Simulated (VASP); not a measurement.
# Bi4Te3Se3 (Cm) in VASP: band structure with PBEsol

Aim: the band structure of Bi4Te3Se3 with PBEsol.

All numbers are computed with VASP 6.6.1; they aren't measurements. Logs are shortened: lines on timing, memory, paths and dates and some standing lists are left out, and cuts for length are marked.

### Step 1. The crystal as given

It takes space group Cm (No. 8, monoclinic). The conventional cell has a = 19.820 Å, b = 4.301 Å, c = 7.348 Å, α = 90.00°, β = 97.50°, γ = 90.00°. Bi (site symmetry m) has 3 Se at 2.88 to 2.89 Å and 3 Te at 3.20 to 3.21 Å as nearest neighbours. Bi (site symmetry m) is surrounded by 3 Se at 2.88 Å and 3 Te at 3.19 to 3.23 Å. Around Bi (site symmetry m) lie 2 Se at 2.88 Å and 4 Te at 3.06 to 3.23 Å. Around Bi (site symmetry m) lie 1 Se at 2.84 Å and 5 Te at 3.04 to 3.25 Å. Around Te (site symmetry m) lie 6 Bi at 3.21 to 3.25 Å. Te (site symmetry m) is surrounded by 6 Bi at 3.19 to 3.23 Å. Te (site symmetry m) is surrounded by 3 Bi at 3.04 to 3.06 Å and 3 Se at 3.48 Å. Se (site symmetry m) is surrounded by 3 Bi at 2.84 to 2.88 Å.

The cell comes from a database or a generator and needn't be the stable form of this composition.

### Step 2. Band structure, PBEsol

Input file INCAR:

```
SYSTEM = Bi4Te3Se3
  PREC = Accurate
  ENCUT = 520
  EDIFF = 1E-6
  ISMEAR = 0
  SIGMA = 0.02
  LREAL = .FALSE.
  LASPH = .TRUE.
  NELM = 80
  ALGO = Normal
  ISIF = 2
  LWAVE = .FALSE.
  LCHARG = .FALSE.
  GGA = PS
```

Input file KPOINTS:

```
regular mesh
0
G
  3 2 3
  0 0 0
```

Input file POSCAR:

```
Bi4Te3Se3                               
1.0
    2.1503593124      3.7245315849     -0.0000000001
   -6.3637014041      3.6740847200     -0.0246480971
    0.0163095845     -2.4924373965      9.8297727084
  Bi              Te              Se            
     4     3     3
Direct
     0.1053626730022919    0.7024146970055833    0.2107253460045612
     0.6077851885759772    0.2035282482903135    0.2155703771519281
     0.3967159573441913    0.7942578602891338    0.7934319146884360
     0.8949074191583583    0.3034724277831442    0.7898148383166919
     0.0013099734936196    0.0019565875881928    0.0026199469872358
     0.5026141097231738    0.4978230515424177    0.0052282194463155
     0.3065968439184769    0.1013268502157716    0.6131936878369429
     0.8196331073703033    0.6074456066743208    0.6392662147405817
     0.1829706965971873    0.3961258974653328    0.3659413931944129
     0.6821040308164205    0.8916487731457892    0.3642080616328943
```

Input file KPOINTS_OPT:

```
path GYFLI,I1ZF1,YX1,XGN,MG
10
line-mode
reciprocal
 0.0000000000  0.0000000000  0.0000000000  G
 0.0000000000  1.0000000000 -0.5000000000  Y

 0.0000000000  1.0000000000 -0.5000000000  Y
 0.0000000000  1.3088175396  1.1980689046  F

 0.0000000000  1.3088175396  1.1980689046  F
 0.0000000000  0.5000000000 -0.5000000000  L

 0.0000000000  0.5000000000 -0.5000000000  L
-0.4852905238  0.5000000000 -0.2573547381  I

-0.5147094762 -0.5000000000  0.2573547381  I1
 0.0000000000 -0.5000000000  0.0000000000  Z

 0.0000000000 -0.5000000000  0.0000000000  Z
 0.0000000000 -0.3088175396 -2.1980689046  F1

 0.0000000000  1.0000000000 -0.5000000000  Y
-0.3235270162  1.0000000000 -0.3382364919  X1

-0.6764729838  0.0000000000  0.3382364919  X
 0.0000000000  0.0000000000  0.0000000000  G

 0.0000000000  0.0000000000  0.0000000000  G
-0.5000000000  0.5000000000  0.0000000000  N

-0.5000000000  0.0000000000  0.0000000000  M
 0.0000000000  0.0000000000  0.0000000000  G
```

Potentials or basis: VASP PAW PBE potentials, release 64 (Bi_d, Te, Se).

Launch:

```sh
> cat potpaw_PBE.64/Bi_d/POTCAR potpaw_PBE.64/Te/POTCAR potpaw_PBE.64/Se/POTCAR > POTCAR
> mpirun -np 1 vasp_std > vasp.out
```

OUTCAR:

```text
SYSTEM = Bi4Te3Se3
   PREC = Accurate
   ENCUT = 520
   EDIFF = 1E-6
   ISMEAR = 0
   LREAL = .FALSE.
   LASPH = .TRUE.
   NELM = 80
   ISIF = 2
   GGA = PS

 ion  position               nearest neighbor table
   1  0.105  0.702  0.211-  10 2.88  10 2.88   9 2.89   6 3.20   6 3.20   5 3.21
   2  0.608  0.204  0.216-   9 2.88   9 2.88  10 2.88   6 3.19   5 3.23   5 3.23
   3  0.397  0.794  0.793-   8 2.88   8 2.88   7 3.06   6 3.22   5 3.23   5 3.23
   4  0.895  0.303  0.790-   8 2.84   7 3.04   7 3.04   6 3.23   6 3.23   5 3.25
   5  0.001  0.002  0.003-   1 3.21   3 3.23   3 3.23   2 3.23   2 3.23   4 3.25
   6  0.503  0.498  0.005-   2 3.19   1 3.20   1 3.20   3 3.22   4 3.23   4 3.23
   7  0.307  0.101  0.613-   4 3.04   4 3.04   3 3.06
   8  0.820  0.607  0.639-   4 2.84   3 2.88   3 2.88
   9  0.183  0.396  0.366-   2 2.88   2 2.88   1 2.89
  10  0.682  0.892  0.364-   2 2.88   1 2.88   1 2.88

  LATTYP: Found a base centered monoclinic cell.
 ALAT       =    19.8204840012
 B/A-ratio  =     0.2169835321
 C/A-ratio  =     0.3707382108
 COS(beta)  =    -0.1305021734

  Lattice vectors:

 A1 = (   0.0163095845,  -2.4924373965,   9.8297727084)
 A2 = (   2.1666688969,   1.2320941884,   9.8297727083)
 A3 = (  -6.3637014041,   3.6740847200,  -0.0246480971)

Analysis of symmetry for initial positions (statically):
=====================================================================
 Subroutine PRICEL returns:
 Original cell was already a primitive cell.

 Routine SETGRP: Setting up the symmetry group for a
 base centered monoclinic supercell.

 Subroutine GETGRP returns: Found  2 space group operations
 (whereof  2 operations were pure point group operations)
 out of a pool of  4 trial point group operations.

The static configuration has the point symmetry C_1h.

Analysis of symmetry for dynamics (positions and initial velocities):
=====================================================================
 Subroutine PRICEL returns:
 Original cell was already a primitive cell.

 Routine SETGRP: Setting up the symmetry group for a
 base centered monoclinic supercell.

 Subroutine GETGRP returns: Found  2 space group operations
 (whereof  2 operations were pure point group operations)
 out of a pool of  4 trial point group operations.

The dynamic configuration has the point symmetry C_1h.

 Subroutine INISYM returns: Found  2 space group operations
 (whereof  2 operations are pure point group operations),
 and found     1 'primitive' translations

----------------------------------------------------------------------------------------

                                     Primitive cell

  volume of cell :     310.5109

  direct lattice vectors                    reciprocal lattice vectors
     2.150359312  3.724531585 -0.000000000     0.116111815  0.201452951  0.050887762
    -6.363701404  3.674084720 -0.024648097    -0.117906648  0.068073435  0.017456333
     0.016309585 -2.492437397  9.829772708    -0.000295650  0.000170694  0.101775524

  length of vectors
     4.300718626  7.348210777 10.140855076     0.238022707  0.137261406  0.101776096

  position of ions in fractional coordinates (direct lattice)
     0.105362673  0.702414697  0.210725346
     0.607785189  0.203528248  0.215570377
     0.396715957  0.794257860  0.793431915
     0.894907419  0.303472428  0.789814838
     0.001309973  0.001956588  0.002619947
     0.502614110  0.497823052  0.005228219
     0.306596844  0.101326850  0.613193688
     0.819633107  0.607445607  0.639266215
     0.182970697  0.396125897  0.365941393
     0.682104031  0.891648773  0.364208062

  ion indices of the primitive-cell ions
   primitive index   ion index
                 1           1
                 2           2
                 3           3
                 4           4
                 5           5
                 6           6
                 7           7
                 8           8
                 9           9
                10          10

----------------------------------------------------------------------------------------

 KPOINTS: regular mesh

Automatic generation of k-mesh.
 Grid dimensions read from file:
 generate k-points for:    3    2    3

 Generating k-lattice:

  Cartesian coordinates                     Fractional coordinates (reciprocal lattice)
     0.038703938  0.067150984  0.016962587     0.333333333  0.000000000  0.000000000
    -0.058953324  0.034036717  0.008728166    -0.000000000  0.500000000  0.000000000
    -0.000098550  0.000056898  0.033925175    -0.000000000 -0.000000000  0.333333333

  Length of vectors
     0.079340902  0.068630703  0.033925365

  Shift w.r.t. Gamma in fractional coordinates (k-lattice)
     0.000000000  0.000000000  0.000000000

 Subroutine IBZKPT returns following result:
 ===========================================

 Found      8 irreducible k-points:

 Following reciprocal coordinates:
            Coordinates               Weight
  0.000000  0.000000  0.000000      1.000000
  0.333333  0.000000  0.000000      4.000000
 -0.000000  0.500000  0.000000      1.000000
  0.333333  0.500000  0.000000      4.000000
 -0.000000  0.000000  0.333333      2.000000
  0.333333  0.000000  0.333333      2.000000
 -0.000000  0.500000  0.333333      2.000000
  0.333333  0.500000  0.333333      2.000000
   k-points           NKPTS =      8   k-points in BZ     NKDIM =      8   number of bands    NBANDS=     57
   number of dos      NEDOS =    301   number of ions     NIONS =     10
   total plane-waves  NPLWV = 143360
   dimension x,y,z NGX =    32 NGY =   56 NGZ =   80
   dimension x,y,z NGXF=    64 NGYF=  112 NGZF=  160
   ions per type =               4   3   3
   NGX,Y,Z   is equivalent  to a cutoff of  12.37, 12.67, 13.11 a.u.
   NGXF,Y,Z  is equivalent  to a cutoff of  24.74, 25.34, 26.23 a.u.
 SYSTEM =  Bi4Te3Se3
   PREC   = accura    normal or accurate (medium, high low for compatibility)
   ISTART =      0    job   : 0-new  1-cont  2-samecut
   ICHARG =      2    charge: 1-file 2-atom 10-const
   ISPIN  =      1    spin polarized calculation?
   LNONCOLLINEAR =      F non collinear calculations
   LSORBIT =      F    spin-orbit coupling
   LASPH  =      T    aspherical Exc in radial PAW
   ENCUT  =  520.0 eV  38.22 Ry    6.18 a.u.   8.00 13.66 18.86*2*pi/ulx,y,z
   NELM   =     80;   NELMIN=  2; NELMDL= -5     # of ELM steps
   EDIFF  = 0.1E-05   stopping-criterion for ELM
   LREAL  =      F    real-space projection
[... 7 lines left out ...]
   TEBEG  =    0.0;   TEEND  =   0.0 temperature during run
   PSTRESS=    0.0 pullay stress
   NELECT =      96.0000    total number of electrons
   NUPDOWN=      -1.0000    fix difference up-down
   EMIN   =  10.00;   EMAX   =-10.00  energy-range for DOS
   EFERMI =   0.00;   METHOD = LEGACY
   ISMEAR =     0;   SIGMA  =   0.02  broadening in eV -4-tet -1-fermi 0-gaus
   EFERMI_NEDOS =   21; number of points for ismear=-14 and -15
   IALGO  =     38    algorithm
   IMIX   =      4    mixing-type and parameters
     AMIX     =   0.40;   BMIX     =  1.00
     AMIX_MAG =   1.60;   BMIX_MAG =  1.00
  volume/ion in A,a.u.               =      31.05       209.54
  Fermi-wavevector in a.u.,A,eV,Ry     =   1.106980  2.091888 16.672632  1.225404
  Thomas-Fermi vector in A             =   2.243488
   LORBIT       =      0    0 simple, 1 ext, 2 COOP (PROOUT), +10 PAW based schemes
   GGA     = PS    functional components
   LHFCALC =     F    Hartree Fock is set to
   AEXX    =    0.0000 exact exchange contribution
   IVDW    =     0    specifies the selected vdW correction
   LEPSILON=     F    determine dielectric tensor
   LRPA    =     F    only Hartree local field effects (RPA)
 non-spin polarized calculation
 Gauss-broadening in eV      SIGMA  =   0.02
  energy-cutoff  :      520.00
  volume of cell :      310.51
 maximum number of plane-waves:      8381
 NGX is ok and might be reduce to    32
   NGX = 15   NGY = 27   NGZ = 37

 number of electron      96.0000000 magnetization

 Free energy of the ion-electron system (eV)
  ---------------------------------------------------
  ext. energy  EPLUGINS =         0.00000000
  ---------------------------------------------------
  free energy    TOTEN  =       -42.05193988 eV

  energy without entropy =      -42.05193988  energy(sigma->0) =      -42.05193988

 E-fermi :   5.6087     XC(G=0):  -9.5808

 val. band max:        5.4591355802   @ k =   0.0000   0.0000   0.0000
 cond. band min:       5.8021336141   @ k =   0.0000   0.0000   0.0000
 fundamental gap:      0.3429980339
 Fermi energy:         5.6086856893

 k-point     1 :       0.0000    0.0000    0.0000
  band No.  band energies     occupation
      1     -17.6434      2.00000
      2     -17.6299      2.00000
      3     -17.6278      2.00000
      4     -17.6217      2.00000
      5     -17.6180      2.00000
      6     -17.6060      2.00000
[... 49 lines left out ...]
     56       7.8777      0.00000
     57       8.3369      0.00000

 k-point     2 :       0.3333    0.0000    0.0000
  band No.  band energies     occupation
      1     -17.6402      2.00000
      2     -17.6356      2.00000
      3     -17.6233      2.00000
      4     -17.6204      2.00000
      5     -17.6156      2.00000
      6     -17.6118      2.00000
[... 49 lines left out ...]
     56       9.2021      0.00000
     57       9.4005      0.00000

 k-point     3 :      -0.0000    0.5000    0.0000
  band No.  band energies     occupation
      1     -17.6420      2.00000
      2     -17.6294      2.00000
      3     -17.6273      2.00000
      4     -17.6211      2.00000
      5     -17.6164      2.00000
      6     -17.6051      2.00000
[... 234 lines left out ...]
      1     -17.6420      2.00000
      2     -17.6294      2.00000
      3     -17.6273      2.00000
      4     -17.6211      2.00000
      5     -17.6164      2.00000
      6     -17.6050      2.00000
[... 49 lines left out ...]
     56       8.3077      0.00000
     57       8.4324      0.00000

 k-point     8 :       0.3333    0.5000    0.3333
  band No.  band energies     occupation
      1     -17.6413      2.00000
      2     -17.6367      2.00000
      3     -17.6241      2.00000
      4     -17.6211      2.00000
      5     -17.6161      2.00000
      6     -17.6131      2.00000
[... 49 lines left out ...]
     56       8.7058      0.00000
     57       8.8250      0.00000

------------------------ aborting loop because EDIFF is reached ----------------------------------------

  FORCE on cell =-STRESS in cart. coord.  units (eV):
  Direction    XX          YY          ZZ          XY          YZ          ZX
  --------------------------------------------------------------------------------------
  -------------------------------------------------------------------------------------
  Total       -0.0829449     -0.0833502     -0.0734703     -0.0003510      0.0018382     -0.0031839
  in kB       -0.4279800     -0.4300712     -0.3790928     -0.0018110      0.0094849     -0.0164283
  external PRESSURE =      -0.4123813 kB  Pullay stress =       0.0000000 kB

 VOLUME and BASIS-vectors are now :
 -----------------------------------------------------------------------------
  energy-cutoff  :      520.00
  volume of cell :      310.51
      direct lattice vectors                 reciprocal lattice vectors
     2.150359312  3.724531585 -0.000000000     0.116111815  0.201452951  0.050887762
    -6.363701404  3.674084720 -0.024648097    -0.117906648  0.068073435  0.017456333
     0.016309585 -2.492437397  9.829772708    -0.000295650  0.000170694  0.101775524

 POSITION                                       TOTAL-FORCE (eV/Angst)
 -----------------------------------------------------------------------------------
     -4.23995      2.44794      2.05407         0.002214     -0.001278     -0.002993
      0.01528      2.47420      2.11399        -0.001840      0.001062     -0.008571
     -4.18840      2.41817      7.77968         0.002048     -0.001182      0.003217
      0.00605      2.47953      7.75622        -0.002602      0.001502      0.010175
     -0.00959      0.00554      0.02571         0.000223     -0.000129      0.000173
     -2.08711      3.68802      0.03912        -0.001194      0.000690      0.001212
      0.02448     -0.01413      6.02506         0.000255     -0.000147     -0.001013
     -2.09267      3.69122      6.26887         0.000364     -0.000210      0.009571
     -2.12141      1.22479      3.58736         0.001395     -0.000805     -0.009424
     -4.20148      4.90875      3.55811        -0.000861      0.000497     -0.002346
 -----------------------------------------------------------------------------------
    total drift:                                0.000543     -0.000311      0.000188

  FREE ENERGIE OF THE ION-ELECTRON SYSTEM (eV)
  ---------------------------------------------------
  free  energy   TOTEN  =       -42.0519398815 eV

  energy  without entropy=      -42.0519398815  energy(sigma->0) =      -42.05193988
```

It took 13 min on 1 thread of Intel Xeon 6975P-C (Granite Rapids), shared host; peak memory 0.5 GiB.

Results:

```
Free energy             : -42.0519 eV
Pressure                : 0.0 GPa
Largest force           : 0.011 eV/Å
Band gap on the k mesh  : 0.34 eV, direct
Band gap along the path : 0.34 eV, direct
```

Forces on the atoms (eV/Å):
```
Bi   0.002 -0.001 -0.003
Bi  -0.002  0.001 -0.009
Bi   0.002 -0.001  0.003
Bi  -0.003  0.002  0.010
Te   0.000  0.000  0.000
Te  -0.001  0.001  0.001
Te   0.000  0.000 -0.001
Se   0.000  0.000  0.010
Se   0.001 -0.001 -0.009
Se  -0.001  0.000 -0.002
```

Levels at the corners of the path, in eV from the valence-band top:
```
point  band 44  band 45  band 46  band 47  band 48  band 49  band 50  band 51  band 52  band 53
    Γ    -0.99    -0.81    -0.76    -0.61     0.00     0.34     0.64     0.97     1.04     1.50
    Y    -1.40    -0.98    -0.97    -0.89    -0.28     0.61     1.23     1.38     1.44     1.51
    Y    -1.40    -0.98    -0.97    -0.89    -0.28     0.61     1.23     1.38     1.44     1.51
    F    -1.22    -1.18    -1.05    -0.84    -0.52     0.88     1.32     1.58     1.89     2.03
    F    -1.22    -1.18    -1.05    -0.84    -0.52     0.88     1.32     1.58     1.89     2.03
    L    -1.45    -1.08    -0.91    -0.81    -0.66     1.02     1.15     1.52     1.73     2.22
    L    -1.45    -1.08    -0.91    -0.81    -0.66     1.02     1.15     1.52     1.73     2.22
    I    -1.45    -1.26    -1.08    -0.97    -0.90     1.06     1.21     1.80     1.89     2.01
   I1    -1.45    -1.26    -1.08    -0.97    -0.90     1.06     1.21     1.80     1.89     2.01
    Z    -1.06    -0.92    -0.86    -0.56    -0.45     0.96     1.12     1.56     1.61     1.74
    Z    -1.06    -0.92    -0.86    -0.56    -0.45     0.96     1.12     1.56     1.61     1.74
   F1    -1.22    -1.18    -1.05    -0.84    -0.52     0.88     1.32     1.58     1.89     2.03
    Y    -1.40    -0.98    -0.97    -0.89    -0.28     0.61     1.23     1.38     1.44     1.51
   X1    -1.51    -1.26    -1.07    -0.96    -0.58     1.44     1.70     2.00     2.14     2.31
    X    -1.51    -1.26    -1.07    -0.96    -0.58     1.44     1.70     2.00     2.14     2.31
    Γ    -0.99    -0.81    -0.76    -0.61     0.00     0.34     0.64     0.97     1.04     1.50
    Γ    -0.99    -0.81    -0.76    -0.61     0.00     0.34     0.64     0.97     1.04     1.50
    N    -1.78    -1.36    -1.00    -0.87    -0.45     0.72     1.24     1.51     1.64     2.31
    M    -1.48    -0.99    -0.96    -0.81    -0.68     1.51     1.61     1.86     1.97     2.28
    Γ    -0.99    -0.81    -0.76    -0.61     0.00     0.34     0.64     0.97     1.04     1.50
```

Caveat: the k mesh is coarse (spacing up to 0.50 Å⁻¹), so the values aren't converged; the PAW data sets were made with another functional, which shifts forces and pressure a little; spin-orbit coupling is left out, which as a rule narrows the gap of such compounds by several tenths of an eV.
